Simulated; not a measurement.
# Dielectric response of LiH (001) films, part 2 of 3

Wanted: ε of rocksalt LiH (001) by finite fields on slabs, and the band edges against the vacuum where run.

Plane-wave DFT, PBE, built-in PAW (the session's first sound run).

So far, gap on the k-mesh (eV): step 2 (relaxing the film, 6 atoms, units 3) 2.42; step 10 (relaxation, 10 atoms, units 5) 2.55; step 11 (single point on the relaxed film, 10 atoms, units 5) 2.55; step 12 (single point, 10 atoms, units 5, field 0.1 V/Å) 2.43; step 13 (single point, 10 atoms, units 5, field -0.1 V/Å) 2.43.

## (15) Relaxing in the field, 10 atoms, units 5, field 0.05 V/Å

This step: plane-wave DFT, PBE, built-in PAW.

The same pair of relaxations in the field for this thickness.

Input file input.yaml:

```yaml
crystal:
  lattice:
    - [2.88499567, 0.0, 0.0]
    - [0.0, 2.88499567, 0.0]
    - [0.0, 0.0, 26.16]
  atoms:
    - { symbol: Li, position: [0.5, 0.5, 0.3500841143] }
    - { symbol: H, position: [0.0, 0.0, 0.3478364117] }
    - { symbol: Li, position: [0.0, 0.0, 0.4239602683] }
    - { symbol: H, position: [0.5, 0.5, 0.424219571] }
    - { symbol: Li, position: [0.5, 0.5, 0.4999999315] }
    - { symbol: H, position: [0.0, 0.0, 0.5000000969] }
    - { symbol: Li, position: [0.0, 0.0, 0.5760396014] }
    - { symbol: H, position: [0.5, 0.5, 0.575780568] }
    - { symbol: Li, position: [0.5, 0.5, 0.6499157708] }
    - { symbol: H, position: [0.0, 0.0, 0.6521636662] }
kpoints:
  mp_grid: { grid: [10, 10, 1] }
hamiltonian:
  xc: pbe
scf:
  occupations: { method: fixed }
  convergence: { dr2_threshold: 1.0e-10 }
efield:
  axis: 3
  dipole_correction: true
  ramp_position: 0.97
  ramp_width: 0.06
  amplitude: 0.05
relax:
  f_tol: 0.0006
  max_steps: 70
output:
  write_potential: true
  write_density: true
  volumetric_format: npy
```

Started as:

```sh
$ dft run input.yaml --threads 4 --pin off --max-ram 6144MiB --backend cpu --events-out ev --progress --plain --runs-dir out
```

Wall time 6.5 s (4 threads of Arm Neoverse V1, shared host); peak memory 0.42 GiB; 25 s of CPU time.

No atom moved by 0.005 Å in the relaxation.

The relaxation took 4 steps and lowered the energy by 1.0e-4 eV; the largest force on the free atoms ends at 9.6e-5 eV/Å.

The dipole is 0.0230 e·Å, and the gap on the mesh 2.543 eV.

## (16) Field on, atoms free, 10 atoms, units 5, field -0.05 V/Å

input.yaml, as its differences from that of step 15:

```diff
@@ -28,3 +28,3 @@
   ramp_width: 0.06
-  amplitude: 0.05
+  amplitude: -0.05
 relax:
```

It took 6.5 s on 4 threads; peak memory 0.42 GiB.

No atom moved by 0.005 Å in the relaxation.

The relaxation took 4 steps and lowered the energy by 1.0e-4 eV; the largest force on the free atoms ends at 9.6e-5 eV/Å.

The dipole is -0.0230 e·Å, and the gap on the mesh 2.543 eV.

## (17) Response with the atoms relaxed, 10 atoms, units 5

This step: plane-wave DFT, PBE, built-in PAW; response to a field along the normal, atoms relaxed.

Local field over the applied field, running mean. From the potentials at -0.05 and 0.05 V/Å; running mean over 2.04 Å, taken twice. The local field over applied field by z:

z (Å), local field over applied field and a bar:
```
      4.5      0.998 ##############################
      5.0      0.995 ##############################
      5.5      0.988 ##############################
      6.0      0.968 #############################
      6.5      0.922 ############################
      7.0      0.816 ########################
      7.5      0.658 ####################
      8.0      0.440 #############
      8.5      0.243 #######
      9.0      0.112 ###
      9.5      0.024 
     10.0      0.035 
     10.5      0.059 #
     11.0      0.068 #
     11.5      0.089 ##
     12.0      0.089 ##
     12.5      0.082 ##
     13.0      0.080 ##
     13.5      0.080 ##
     14.0      0.087 ##
     14.5      0.092 ##
     15.0      0.073 ##
     15.5      0.064 #
     16.0      0.043 #
     16.5      0.019 
     17.0      0.080 ##
     17.5      0.190 #####
     18.0      0.373 ###########
     18.5      0.590 #################
     19.0      0.772 #######################
     19.5      0.898 ###########################
     20.0      0.957 #############################
     20.5      0.983 ##############################
     21.0      0.994 ##############################
     21.5      0.998 ##############################
```

The induced dipole is that of a conductor 10.02 Å thick.

## (18) Relaxation, 16 atoms, units 8

This step: plane-wave DFT, PBE, built-in PAW.

System of this step: LiH (001), 8 units. The cell holds 16 atoms: 8 Li and 8 H. Its edges and angles: a = 2.885 Å, b = 2.885 Å, c = 32.280 Å, α = 90.0°, β = 90.0°, γ = 90.0°. It derives from LiH (rocksalt LiH). Vacuum lies along c.

Input file input.yaml:

```yaml
crystal:
  lattice:
    - [2.88499567, 0.0, 0.0]
    - [0.0, 2.88499567, 0.0]
    - [0.0, 0.0, 32.28]
  atoms:
    - { symbol: Li, position: [0.5, 0.5, 0.2788104089] }
    - { symbol: H, position: [0.0, 0.0, 0.2788104089] }
    - { symbol: Li, position: [0.0, 0.0, 0.3420074349] }
    - { symbol: H, position: [0.5, 0.5, 0.3420074349] }
    - { symbol: Li, position: [0.5, 0.5, 0.405204461] }
    - { symbol: H, position: [0.0, 0.0, 0.405204461] }
    - { symbol: Li, position: [0.0, 0.0, 0.468401487] }
    - { symbol: H, position: [0.5, 0.5, 0.468401487] }
    - { symbol: Li, position: [0.5, 0.5, 0.531598513] }
    - { symbol: H, position: [0.0, 0.0, 0.531598513] }
    - { symbol: Li, position: [0.0, 0.0, 0.594795539] }
    - { symbol: H, position: [0.5, 0.5, 0.594795539] }
    - { symbol: Li, position: [0.5, 0.5, 0.6579925651] }
    - { symbol: H, position: [0.0, 0.0, 0.6579925651] }
    - { symbol: Li, position: [0.0, 0.0, 0.7211895911] }
    - { symbol: H, position: [0.5, 0.5, 0.7211895911] }
kpoints:
  mp_grid: { grid: [10, 10, 1] }
hamiltonian:
  xc: pbe
scf:
  occupations: { method: fixed }
  convergence: { dr2_threshold: 1.0e-09 }
efield:
  axis: 3
  dipole_correction: true
  ramp_position: 0.97
  ramp_width: 0.06
relax:
  f_tol: 0.003
  max_steps: 100
output:
  write_potential: true
  write_density: true
  volumetric_format: npy
```

Elapsed: 17 s, on 4 threads; peak memory 0.57 GiB.

Step by step:

| step | energy less that of the first step (eV) | largest force component (eV/Å) |
| --- | --- | --- |
| 1 | 0.0000 | 0.2309 |
| 2 | 0.0271 | 0.3601 |
| 3 | -0.0232 | 0.0314 |
| 4 | -0.0332 | 0.0201 |
| 5 | -0.0346 | 0.0052 |
| 6 | -0.0346 | 0.0023 |

Relaxation step 2 was tried and not accepted.

The run keeps the 8 symmetry operations that it works with, so distortions that break them were not tested.

The atoms that moved most (Å):

| atom | dx | dy | dz | length |
| --- | --- | --- | --- | --- |
| Li1 | 0.000 | 0.000 | 0.231 | 0.231 |
| Li15 | 0.000 | 0.000 | -0.231 | 0.231 |
| H2 | 0.000 | 0.000 | 0.172 | 0.172 |
| H16 | 0.000 | 0.000 | -0.172 | 0.172 |
| H14 | 0.000 | 0.000 | -0.131 | 0.131 |
| H4 | 0.000 | 0.000 | 0.131 | 0.131 |
| Li3 | 0.000 | 0.000 | 0.123 | 0.123 |
| Li13 | 0.000 | 0.000 | -0.123 | 0.123 |

Running mean over 2.04 Å of the planar mean; the ramp of the sawtooth is left out. Electron's electrostatic potential energy less the highest filled level against z:

| z (Å) | electron's electrostatic potential energy less the highest filled level (eV) |
| --- | --- |
| 4 | 4.20 |
| 5 | 4.20 |
| 6 | 4.19 |
| 7 | 4.08 |
| 8 | 2.58 |
| 9 | -0.300 |
| 10 | -0.820 |
| 11 | -0.616 |
| 12 | -0.777 |
| 13 | -0.633 |
| 14 | -0.799 |
| 15 | -0.648 |
| 16 | -0.806 |
| 17 | -0.648 |
| 18 | -0.804 |
| 19 | -0.635 |
| 20 | -0.795 |
| 21 | -0.606 |
| 22 | -0.860 |
| 23 | -0.463 |
| 24 | 1.38 |
| 25 | 3.96 |
| 26 | 4.18 |
| 27 | 4.20 |
| 28 | 4.20 |

The relaxation took 6 steps and lowered the energy by 0.035 eV; the largest force on the free atoms ends at 0.0023 eV/Å.

The gap is 2.61 eV, with the valence edge 4.20 eV and the conduction edge 1.59 eV under the upper vacuum level.

## (19) Side by side

Times are for 4 threads of Arm Neoverse V1, shared host. The runs compared:

| no. | units | gap by band count (eV) | ionisation energy, upper face (eV) | electron affinity, upper face (eV) | time | memory (GiB) |
| --- | --- | --- | --- | --- | --- | --- |
| 1 | 3 | 2.418 | 4.120 | 1.702 | 4.2 s | 0.37 |
| 2 | 5 | 2.553 | 4.193 | 1.640 | 8.5 s | 0.43 |
| 3 | 8 | 2.612 | 4.202 | 1.590 | 17 s | 0.57 |

The runs together. Table of valence density, planar mean by z:

| z (Å) | 3 (e/Å³) | 5 (e/Å³) | 8 (e/Å³) |
| --- | --- | --- | --- |
| 5.5 | 4.2e-5 | 3.9e-5 | 3.2e-5 |
| 6.0 | 1.6e-4 | 1.5e-4 | 1.2e-4 |
| 6.5 | 6.2e-4 | 5.6e-4 | 4.6e-4 |
| 7.0 | 0.00232 | 0.00208 | 0.00172 |
| 7.5 | 0.00836 | 0.00745 | 0.00618 |
| 8.0 | 0.0294 | 0.0262 | 0.0219 |
| 8.5 | 0.103 | 0.0897 | 0.0736 |
| 9.0 | 0.548 | 0.496 | 0.416 |
| 9.5 | 0.227 | 0.280 | 0.359 |
| 10.0 | 0.0793 | 0.0816 | 0.0854 |
| 10.5 | 0.138 | 0.121 | 0.103 |
| 11.0 | 0.577 | 0.550 | 0.487 |
| 11.5 | 0.177 | 0.217 | 0.293 |
| 12.0 | 0.0795 | 0.0786 | 0.0828 |
| 12.5 | 0.159 | 0.120 | 0.102 |
| 13.0 | 0.577 | 0.546 | 0.487 |
| 13.5 | 0.138 | 0.215 | 0.286 |
| 14.0 | 0.0353 | 0.0781 | 0.0813 |
| 14.5 | 0.0104 | 0.132 | 0.109 |
| 15.0 | 0.00283 | 0.557 | 0.501 |
| 15.5 | 7.7e-4 | 0.210 | 0.279 |
| 16.0 | 2.0e-4 | 0.0808 | 0.0813 |
| 16.5 | 5.1e-5 | 0.154 | 0.109 |
| 17.0 | 1.4e-5 | 0.555 | 0.501 |
| 17.5 | 3.3e-6 | 0.158 | 0.263 |
| 18.0 | 1.1e-6 | 0.0386 | 0.0803 |
| 18.5 | 0 | 0.0113 | 0.110 |
| 19.0 | -7.2e-7 | 0.00311 | 0.526 |
| 19.5 | 0 | 8.5e-4 | 0.254 |
| 20.0 | 8.8e-7 | 2.2e-4 | 0.0793 |
| 20.5 | 0 | 6.0e-5 | 0.113 |
| 21.0 | 0 | 1.6e-5 | 0.527 |
| 21.5 | 1.2e-6 | 2.8e-6 | 0.242 |

## (20) Single point on the relaxed film, 16 atoms, units 8

Input file input.yaml:

```yaml
crystal:
  lattice:
    - [2.88499567, 0.0, 0.0]
    - [0.0, 2.88499567, 0.0]
    - [0.0, 0.0, 32.28]
  atoms:
    - { symbol: Li, position: [0.5, 0.5, 0.285957917] }
    - { symbol: H, position: [0.0, 0.0, 0.2841417014] }
    - { symbol: Li, position: [0.0, 0.0, 0.3458325231] }
    - { symbol: H, position: [0.5, 0.5, 0.3460727257] }
    - { symbol: Li, position: [0.5, 0.5, 0.4075072928] }
    - { symbol: H, position: [0.0, 0.0, 0.4074762063] }
    - { symbol: Li, position: [0.0, 0.0, 0.4691557362] }
    - { symbol: H, position: [0.5, 0.5, 0.469159906] }
    - { symbol: Li, position: [0.5, 0.5, 0.5308442658] }
    - { symbol: H, position: [0.0, 0.0, 0.5308400845] }
    - { symbol: Li, position: [0.0, 0.0, 0.5924927104] }
    - { symbol: H, position: [0.5, 0.5, 0.5925237877] }
    - { symbol: Li, position: [0.5, 0.5, 0.6541674811] }
    - { symbol: H, position: [0.0, 0.0, 0.6539272738] }
    - { symbol: Li, position: [0.0, 0.0, 0.714042087] }
    - { symbol: H, position: [0.5, 0.5, 0.7158583011] }
kpoints:
  mp_grid: { grid: [10, 10, 1] }
hamiltonian:
  xc: pbe
scf:
  occupations: { method: fixed }
  convergence: { dr2_threshold: 1.0e-09 }
efield:
  axis: 3
  dipole_correction: true
  ramp_position: 0.97
  ramp_width: 0.06
output:
  eigenvalues: true
  dos: { projected: true, e_range: [-7, 7] }
  write_potential: true
  write_density: true
  volumetric_format: npy
checkpoint:
  write: end8.run
  compress: false
  write_wavefunctions: false
```

Run time: 5.1 s. Hardware: 4 threads; peak memory 0.6 GiB.

Running mean over 2.04 Å of the planar mean; the ramp of the sawtooth is left out. Table of electron's electrostatic potential energy less the highest filled level by z:

| z (Å) | electron's electrostatic potential energy less the highest filled level (eV) |
| --- | --- |
| 4 | 4.20 |
| 5 | 4.20 |
| 6 | 4.19 |
| 7 | 4.08 |
| 8 | 2.58 |
| 9 | -0.300 |
| 10 | -0.820 |
| 11 | -0.616 |
| 12 | -0.776 |
| 13 | -0.632 |
| 14 | -0.799 |
| 15 | -0.648 |
| 16 | -0.807 |
| 17 | -0.648 |
| 18 | -0.804 |
| 19 | -0.635 |
| 20 | -0.795 |
| 21 | -0.606 |
| 22 | -0.860 |
| 23 | -0.463 |
| 24 | 1.38 |
| 25 | 3.96 |
| 26 | 4.18 |
| 27 | 4.20 |
| 28 | 4.20 |

The gap is 2.61 eV, with the valence edge 4.20 eV and the conduction edge 1.59 eV under the upper vacuum level.

## (21) Atoms held, 16 atoms, units 8, field 0.1 V/Å

input.yaml, as its differences from that of step 20:

```diff
@@ -28,3 +28,3 @@
   occupations: { method: fixed }
-  convergence: { dr2_threshold: 1.0e-09 }
+  convergence: { dr2_threshold: 1.0e-10 }
 efield:
@@ -34,5 +34,4 @@
   ramp_width: 0.06
+  amplitude: 0.1
 output:
-  eigenvalues: true
-  dos: { projected: true, e_range: [-7, 7] }
   write_potential: true
@@ -40,5 +39 @@
   volumetric_format: npy
-checkpoint:
-  write: end8.run
-  compress: false
-  write_wavefunctions: false
```

It took 5.8 s on 4 threads; peak memory 0.59 GiB.

The dipole is 0.0590 e·Å, and the gap on the mesh 2.350 eV.

## (22) Single point, 16 atoms, units 8, field -0.1 V/Å

input.yaml, as its differences from that of step 21:

```diff
@@ -34,3 +34,3 @@
   ramp_width: 0.06
-  amplitude: 0.1
+  amplitude: -0.1
 output:
```

Elapsed: 5.9 s, on 4 threads; peak memory 0.59 GiB; 22 s of CPU time.

The dipole is -0.0590 e·Å, and the gap on the mesh 2.350 eV.

## (23) Response with the atoms held, 16 atoms, units 8

This step: plane-wave DFT, PBE, built-in PAW; response to a field along the normal, atoms held.

Local field over the applied field, running mean. From the potentials at -0.1 and 0.1 V/Å; running mean over 2.04 Å, taken twice. The local field over applied field by z:

| z (Å) | local field over applied field |
| --- | --- |
| 4.5 | 0.998 |
| 5.0 | 0.995 |
| 5.5 | 0.988 |
| 6.0 | 0.968 |
| 6.5 | 0.926 |
| 7.0 | 0.844 |
| 7.5 | 0.717 |
| 8.0 | 0.563 |
| 8.5 | 0.413 |
| 9.0 | 0.300 |
| 9.5 | 0.240 |
| 10.0 | 0.223 |
| 10.5 | 0.227 |
| 11.0 | 0.234 |
| 11.5 | 0.237 |
| 12.0 | 0.238 |
| 12.5 | 0.238 |
| 13.0 | 0.237 |
| 13.5 | 0.237 |
| 14.0 | 0.237 |
| 14.5 | 0.237 |
| 15.0 | 0.237 |
| 15.5 | 0.237 |
| 16.0 | 0.237 |
| 16.5 | 0.237 |
| 17.0 | 0.237 |
| 17.5 | 0.237 |
| 18.0 | 0.237 |
| 18.5 | 0.237 |
| 19.0 | 0.237 |
| 19.5 | 0.238 |
| 20.0 | 0.238 |
| 20.5 | 0.238 |
| 21.0 | 0.236 |
| 21.5 | 0.231 |
| 22.0 | 0.224 |
| 22.5 | 0.227 |
| 23.0 | 0.260 |
| 23.5 | 0.344 |
| 24.0 | 0.476 |
| 24.5 | 0.632 |
| 25.0 | 0.778 |
| 25.5 | 0.885 |
| 26.0 | 0.949 |
| 26.5 | 0.979 |
| 27.0 | 0.992 |
| 27.5 | 0.997 |
| 28.0 | 0.999 |

The induced dipole is that of a conductor 12.82 Å thick.

## (24) Field on, atoms free, 16 atoms, units 8, field 0.05 V/Å

This step: plane-wave DFT, PBE, built-in PAW.

input.yaml, as its differences from that of step 22:

```diff
@@ -34,3 +34,6 @@
   ramp_width: 0.06
-  amplitude: -0.1
+  amplitude: 0.05
+relax:
+  f_tol: 0.0006
+  max_steps: 70
 output:
```

Elapsed: 14 s, on 4 threads; peak memory 0.55 GiB; 52 s of CPU time.

The relaxation took 5 steps and lowered the energy by 1.6e-4 eV; the largest force on the free atoms ends at 3.0e-4 eV/Å.

The dipole is 0.0357 e·Å, and the gap on the mesh 2.581 eV.

## (25) Relaxing in the field, 16 atoms, units 8, field -0.05 V/Å

input.yaml, as its differences from that of step 24:

```diff
@@ -34,3 +34,3 @@
   ramp_width: 0.06
-  amplitude: 0.05
+  amplitude: -0.05
 relax:
```

Run time: 9.8 s. Hardware: 4 threads; peak memory 0.55 GiB.

The relaxation took 3 steps and lowered the energy by 1.6e-4 eV; the largest force on the free atoms ends at 3.7e-4 eV/Å.

The dipole is -0.0356 e·Å, and the gap on the mesh 2.580 eV.

## (26) Response with the atoms relaxed, 16 atoms, units 8

This step: plane-wave DFT, PBE, built-in PAW; response to a field along the normal, atoms relaxed.

Local field over the applied field, running mean. From the potentials at -0.05 and 0.05 V/Å; running mean over 2.04 Å, taken twice. Table of local field over applied field by z:

| z (Å) | local field over applied field |
| --- | --- |
| 4.5 | 0.999 |
| 5.0 | 0.996 |
| 5.5 | 0.989 |
| 6.0 | 0.972 |
| 6.5 | 0.929 |
| 7.0 | 0.831 |
| 7.5 | 0.683 |
| 8.0 | 0.472 |
| 8.5 | 0.272 |
| 9.0 | 0.133 |
| 9.5 | 0.0390 |
| 10.0 | 0.0329 |
| 10.5 | 0.0552 |
| 11.0 | 0.0629 |
| 11.5 | 0.0829 |
| 12.0 | 0.0903 |
| 12.5 | 0.0860 |
| 13.0 | 0.0844 |
| 13.5 | 0.0801 |
| 14.0 | 0.0790 |
| 14.5 | 0.0790 |
| 15.0 | 0.0776 |
| 15.5 | 0.0787 |
| 16.0 | 0.0814 |
| 16.5 | 0.0827 |
| 17.0 | 0.0835 |
| 17.5 | 0.0818 |
| 18.0 | 0.0796 |
| 18.5 | 0.0772 |
| 19.0 | 0.0774 |
| 19.5 | 0.0799 |
| 20.0 | 0.0873 |
| 20.5 | 0.0931 |
| 21.0 | 0.0754 |
| 21.5 | 0.0657 |
| 22.0 | 0.0465 |
| 22.5 | 0.0228 |
| 23.0 | 0.0736 |
| 23.5 | 0.178 |
| 24.0 | 0.354 |
| 24.5 | 0.569 |
| 25.0 | 0.756 |
| 25.5 | 0.887 |
| 26.0 | 0.953 |
| 26.5 | 0.981 |
| 27.0 | 0.993 |
| 27.5 | 0.997 |
| 28.0 | 0.999 |

The induced dipole is that of a conductor 15.51 Å thick.

## (27) Electronic ε from the series

This step: plane-wave DFT, PBE, built-in PAW; permittivity from the thickness series, atoms held.

Each added layer adds t(1 − 1/ε) to the dipole term, so the slope against thickness gives ε without a choice of where the film ends.

This step gave:

- slope: 0.7678
- intercept of the fit: 2.126 Å
- ε of the interior: 4.307

Equivalent conductor thickness against distance between the outer atoms:

| distance between the outer atoms (Å) | equivalent conductor thickness (Å) |
| --- | --- |
| 3.99 | 5.18 |
| 7.96 | 8.25 |
| 13.94 | 12.8 |

By hand, from the thinnest and the thickest film: slope = (12.822 − 5.180) / (13.936 − 3.986) = 0.768, so ε = 1/(1 − 0.768) = 4.31.

## (28) Static ε from the series

This step: plane-wave DFT, PBE, built-in PAW; permittivity from the thickness series, atoms relaxed.

The same fit for the relaxed films. The nearer its slope lies to 1, the more ε hangs on small errors.

Numbers from this step:

| Item | Value |
| --- | --- |
| slope | 0.9187 |
| intercept of the fit | 2.708 Å |
| ε of the interior | 12.29 |

The equivalent conductor thickness by distance between the outer atoms:

| distance between the outer atoms (Å) | equivalent conductor thickness (Å) |
| --- | --- |
| 3.98 | 6.37 |
| 7.96 | 10.0 |
| 13.94 | 15.5 |

By hand, from the thinnest and the thickest film: slope = (15.512 − 6.369) / (13.936 − 3.982) = 0.919, so ε = 1/(1 − 0.919) = 12.3. One nm of such a film has the capacitance of 3.9/12.3 = 0.32 nm of SiO₂ (its equivalent oxide thickness).

## (29) The bulk crystal

This step: plane-wave DFT, PBE, built-in PAW.

System of this step: rocksalt LiH. Symmetry: Fm-3m, No. 225, cubic system. The conventional cell has a = 4.080 Å, b = 4.080 Å, c = 4.080 Å, α = 90.00°, β = 90.00°, γ = 90.00°. Li has 6 H at 2.04 Å nearest. H has 6 Li at 2.04 Å nearest. Farther neighbours are not listed.

Band edges are better read in the bulk than in a thin slab, where confinement and surface states shift them. The bulk run gives them against its mean potential.

Input file input.yaml:

```yaml
crystal:
  lattice:
    - [0.0, 2.04, 2.04]
    - [2.04, 0.0, 2.04]
    - [2.04, 2.04, 0.0]
  atoms:
    - { symbol: Li, position: [0.0, 0.0, 0.0] }
    - { symbol: H, position: [0.5, 0.5, 0.5] }
kpoints:
  mp_grid: { grid: [12, 12, 12] }
  band_path: { path: [VBM, CBM], npoints: 1 }
hamiltonian:
  xc: pbe
scf:
  occupations: { method: fixed }
  convergence: { dr2_threshold: 1.0e-09 }
output:
  eigenvalues: true
checkpoint:
  write: bulk.run
  compress: false
  write_wavefunctions: false
```

Run time: 0.51 s. Hardware: 4 threads; peak memory 0.23 GiB; 1.2 s of CPU time.

Numbers from this step:

```yaml
gap_on_the_k_mesh: 3.023 eV
gap_along_the_path: 3.023 eV
smallest_direct_gap_along_the_path: 3.023 eV
gap_the_smaller_of_path_and_mesh: 3.023 eV
```

The gap is 3.02 eV.

(Continued in part 3 of 3.)

[Logs are printed without paths, hosts, clocks, repeated set-up lines and the standing remarks that a program may print on its own settings, such as how far it seeks lower states.]

[Hosts, paths, dates, database ids (printed as entryN), source tags and the programs' standing remarks are cut or masked in the printed files.]

[Maps of the electrostatic potential energy from the program leave out the sawtooth potential of an applied field or a dipole correction, so their vacuum need not be flat; planar profiles and work functions include it.]
